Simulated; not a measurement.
An input:

```yaml
crystal:
  lattice:
    - [0.0, 1.728908583, 1.728908583]
    - [1.728908583, 0.0, 1.728908583]
    - [1.728908583, 1.728908583, 0.0]
  atoms:
    - { symbol: Co, position: [0.0, 0.0, 0.0] }
hamiltonian:
  xc: pbe
  pseudopotentials:
    kind: paw_fr
    paw:
      Co: "pseudopotentials/Co.paw"
basis:
  ecutwfc: 420
  fft_grid_basis: typed
kpoints:
  mp_grid: { grid: [16, 16, 16], shift: [0, 0, 0] }
magnetization:
  noncollinear: true
  spin_orbit: true
scf:
  occupations: { method: fermi_dirac, width: 0.1 }
output:
  write_density: true
  write_potential: true
  elf: true
  volumetric_format: npy
```

Terminal output

```
Engine: dft, x86_64-unknown-linux-gnu
Pseudopotentials: kind: paw_fr
Pseudopotential: Co, paw_fr, valence charge 17, recommended cutoff 420 eV (normal) 
Functional definition: PBE
  parameter kappa = 0.804
  parameter beta = 0.06672455060314922
  exchange = pbe_x(kappa = kappa, mu = beta*pi^2/3)
  correlation = pbe_c(beta = beta)
non-collinear run that drives no moment, with spin-orbit: no starting moment large enough to seed its density (crystal.atoms[].spin), no starting occupations that ask for one, no magnetisation constraint and no magnetic field, so the semilocal B_xc is pinned to zero
Crystal: 1 atoms, lattice volume = 10.336 Å³
Basis set: ecut = 420 eV, 181 PW (Γ)
Bands: 26, of which v1, the nominal top of the filled ones, is band 17 counted from 1 (16 counted from 0)
Symmetry: 48 space group operations + 48 with time reversal
Magnetic group: BNS 225.117 (UNI 1619), of the structure as read, at distance tolerance 2.2e-5 Å
k-points: 145 of 4096
Projection manifold: j_resolved (fully-relativistic pseudo-atomic orbitals)
Non-local potential: Co, projectors of the file, l = 0: 3, l = 1: 4, l = 2: 6, l = 3: 2
PAW form: soft (Blöchl's): semilocal exchange-correlation on the pseudo side does not see the compensation charge
PAW one-centre angular grid: Co, 590 points (default); XC on 64 Gauss nodes
Initial density: superposition of atomic densities (chi_scale 0.1, normalization cell)
Initial wavefunctions: pseudopotential atomic-orbital guess
Functional: x = pbe(κ = 0.804, μ = 0.2195149727645171), c = pbe(β = 0.06672455060314922)
SCF iter   1: F=—  HF=-5126.307783 eV  |F-HF|=—  |Δ(HF+E_count)|=         —  Δρ=7.13e-2  dr2=2.58e-1  dr2_m=0.00e0 (ungated)  ethr=3.10e-3  |M|=0.00e0 ∫|m|=0.00e0 μB  |m|>n=0.0e0 m-floor=0.0e0 τ_xc=0.0e0  β_m=0.30  ⟨swp⟩=6.2  Hψ=9047  notcnv=0  defer=104
SCF iter   2: F=—  HF=-5126.255776 eV  |F-HF|=—  |Δ(HF+E_count)|=   5.20e-2  Δρ=1.81e-2  dr2=1.00e-2  dr2_m=0.00e0 (ungated)  ethr=1.52e-3  |M|=0.00e0 ∫|m|=0.00e0 μB  |m|>n=0.0e0 m-floor=0.0e0 τ_xc=0.0e0  β_m=0.29  ⟨swp⟩=2.6  Hψ=3200  notcnv=0  defer=336
SCF iter   3: F=—  HF=-5126.247338 eV  |F-HF|=—  |Δ(HF+E_count)|=   8.44e-3  Δρ=1.16e-2  dr2=2.89e-3  dr2_m=0.00e0 (ungated)  ethr=5.89e-5  |M|=0.00e0 ∫|m|=0.00e0 μB  |m|>n=0.0e0 m-floor=0.0e0 τ_xc=0.0e0  β_m=0.49  ⟨swp⟩=2.1  Hψ=2824  notcnv=0  defer=336
SCF iter   4: F=—  HF=-5126.243828 eV  |F-HF|=—  |Δ(HF+E_count)|=   3.51e-3  Δρ=4.10e-3  dr2=6.69e-4  dr2_m=0.00e0 (ungated)  ethr=1.70e-5  |M|=0.00e0 ∫|m|=0.00e0 μB  |m|>n=0.0e0 m-floor=0.0e0 τ_xc=0.0e0  β_m=0.71  ⟨swp⟩=2.0  Hψ=3083  notcnv=0  defer=336
SCF iter   5: F=—  HF=-5126.243922 eV  |F-HF|=—  |Δ(HF+E_count)|=   9.44e-5  Δρ=8.02e-4  dr2=2.52e-5  dr2_m=0.00e0 (ungated)  ethr=3.93e-6  |M|=0.00e0 ∫|m|=0.00e0 μB  |m|>n=0.0e0 m-floor=0.0e0 τ_xc=0.0e0  β_m=0.70  ⟨swp⟩=2.0  Hψ=2994  notcnv=0  defer=336
SCF iter   6: F=—  HF=-5126.243924 eV  |F-HF|=—  |Δ(HF+E_count)|=   2.24e-6  Δρ=8.20e-5  dr2=1.72e-7  dr2_m=0.00e0 (ungated)  ethr=1.48e-7  |M|=0.00e0 ∫|m|=0.00e0 μB  |m|>n=0.0e0 m-floor=0.0e0 τ_xc=0.0e0  β_m=0.83  ⟨swp⟩=2.0  Hψ=2991  notcnv=0  defer=336
SCF iter   7: F=-5126.243924 eV  HF=-5126.243924 eV  |F-HF|=1.81e-10  |Δ(HF+E_count)|=   2.40e-8  Δρ=4.08e-6  dr2=3.60e-10  dr2_m=0.00e0 (ungated)  ethr=5.88e-10  |M|=0.00e0 ∫|m|=0.00e0 μB  |m|>n=0.0e0 m-floor=0.0e0 τ_xc=0.0e0  ⟨swp⟩=7.1  Hψ=6929  notcnv=0
SCF 1 converged in 7 iterations: F = -5126.243924 eV  dr2 = 3.60e-10
SCF converged after 7 iterations
Magnetization: |M| = 0.0000 μB,  M = (+0.0000, +0.0000, +0.0000) μB
Absolute magnetization: 0.0000 μB (∫|m|)
  site 0: m = (+0.0000, +0.0000, +0.0000) μB, |m| = 0.0000 μB  (R = 1.01 Å)
Free energy (F): -5126.243924 eV
Harris-Foulkes:  -5126.243924 eV  (|F-HF|=1.81e-10)
Internal energy: -5126.169189 eV  (E = F + TS)
E sigma→0 (E₀):  -5126.206557 eV
Entropy (-TS):   -0.074735 eV (-74.735 meV/atom)
Fermi energy:    19.712610 eV
--- Per-component energies (eV) ---
  E_band       = -227.004405
  E_kinetic    = 455.557225
  E_local      = -2760.817617  (includes V_loc(G=0)·N_el)
  E_nonlocal   = 452.440693
  E_hartree    = 1159.601630
  E_xc         = -159.654329
  E_vxc        = -206.076553  (∫ρ·V_xc dr)
  E_paw        = -1514.346437  (= ΣΔE_a)
  E_vpaw       = -487.310517  (= ΣTr[D̂ρ^β])
  E_aug_tail   = 0.000067  (compensation charges beyond the density's cutoff)
  E_ewald      = -2758.950422
  E_smearing   = -0.074735  (= −TS)
  E_closure    = 0.000000  (closes the sum)
  Σ components = -5126.243924   (vs F -5126.243924, Δ=0.00e0)
--- Band table (eV; the first three rows and the last of 145) ---
  k-point 0: bands = ["-75.4066", "-75.4066", "-39.7111", "-39.7111", "-37.8489", "-37.8489", "-37.8489", "-37.8489", "10.4875", "10.4875", "17.7362", "17.7362", "17.7362", "17.7362", "17.8513", "17.8513", "19.1482", "19.1482", "19.1482", "19.1482", "42.9233", "42.9233", "47.6768", "47.6768", "47.8499", "47.8499"]
  k-point 1: bands = ["-75.4040", "-75.4040", "-39.7172", "-39.7172", "-37.8602", "-37.8602", "-37.8510", "-37.8510", "10.6496", "10.6496", "17.7036", "17.7036", "17.7753", "17.7753", "17.8763", "17.8763", "19.1250", "19.1250", "19.1326", "19.1326", "42.6551", "42.6551", "46.0039", "46.0039", "47.5037", "47.5037"]
  k-point 2: bands = ["-75.3965", "-75.3965", "-39.7347", "-39.7347", "-37.8920", "-37.8920", "-37.8572", "-37.8572", "11.1248", "11.1248", "17.5744", "17.5744", "17.8699", "17.8699", "17.9802", "17.9802", "19.0770", "19.0770", "19.1082", "19.1082", "41.0448", "41.0448", "44.4052", "44.4052", "47.0170", "47.0170"]
  k-point 144: bands = ["-75.3145", "-75.3145", "-39.9194", "-39.9194", "-38.1173", "-38.1173", "-38.0394", "-38.0394", "15.8941", "15.8941", "16.8837", "16.8837", "16.9201", "16.9201", "19.0268", "19.0268", "20.2972", "20.2972", "28.2831", "28.2831", "28.4010", "28.4010", "30.6344", "30.6344", "32.2042", "32.2042"]
```

Launched by

```sh
dft run input.yaml --threads 1 --pin off --max-ram 3584MiB --backend cpu --events-out ev --progress --plain --runs-dir out
```

On 1 thread of Intel(R) Xeon(R) Platinum 8259CL CPU @ 2.50GHz (Skylake/Cascade Lake) (shared host) this took about 13 s of wall time and 13 s of CPU time.
